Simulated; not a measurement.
**Equation of state of strontium, dhcp**

The calculation used DFT, PBEsol, plane waves (420 eV) with PAW, scalar-relativistic. The PAW files were generated under PBE, with cores re-solved for the functional.

The cell is scaled uniformly from the relaxed one, with fractional coordinates and shape fixed. Energies are extrapolated to zero smearing, pressures are those at the given smearing. Magnetic state: spin not included.

```tsv
V (Å³/atom)	E − E₀ (meV/atom)	P (GPa)
46.027	32.4	1.90
48.119	13.2	1.16
50.211	2.9	0.53
52.303	0.0	0.00
54.395	3.5	-0.45
56.487	12.3	-0.84
58.579	25.7	-1.16
```

Fit a third-order Birch-Murnaghan equation.

V₀ = 52.15 Å³/atom, B₀ = 12.2 GPa, B₀′ = 3.1.

Cost: 7 timed runs behind this (PBEsol equation of state) took 1.8 to 2.9 s of wall time each (median 2.2 s), on 2 threads of Intel Xeon 6975P-C (Granite Rapids). Shared hosts; development build.
